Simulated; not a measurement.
Level of theory: DFT PBE, scalar-relativistic, plane waves, PAW. All cells share a 420 eV cutoff and Γ-centred k meshes spaced at most about 0.3 Å⁻¹ (about 0.25 or finer for metals, 2π included). No spin polarisation.

Temperature and zero-point effects are left out.

Problem. Order these relaxed structures of CaSi2N3 by energy, lowest first, with the energy over the lowest of them.
A.

```
CELL_PARAMETERS angstrom
5.65701 0.00000 0.00000
-2.82851 4.89912 0.00000
0.00000 0.00000 4.05819
ATOMIC_POSITIONS crystal
Ca 0.00000 0.00000 0.00000
Si 0.33333 0.66667 0.00000
Si 0.66667 0.33333 0.00000
N 0.50000 0.00000 0.00000
N 0.00000 0.50000 0.00000
N 0.50000 0.50000 0.00000
```

B.

```
CELL_PARAMETERS angstrom
2.77053 1.59956 4.28719
-2.77053 1.59956 4.28719
0.00000 -3.19913 4.28719
ATOMIC_POSITIONS crystal
Ca 0.00000 0.00000 0.00000
Si 0.79375 0.79375 0.79375
Si 0.20625 0.20625 0.20625
N 0.00000 0.50000 0.00000
N 0.50000 0.00000 0.00000
N 0.00000 0.00000 0.50000
```

Solution. A (0 meV/atom), B (210 meV/atom). Forms: A P6/mmm; B R-3m. Both come from invented guesses.

In P6/mmm, R-3m an odd number of electrons in the primitive cell allows no gap without spin; a larger cell or a magnetic state could open one. A magnetic state wasn't ruled out in cells without spin, among them P6/mmm, R-3m. Cells relaxed within their symmetry can be saddle points. Some types were kept out of the candidates beforehand, so the set may lack a known form.
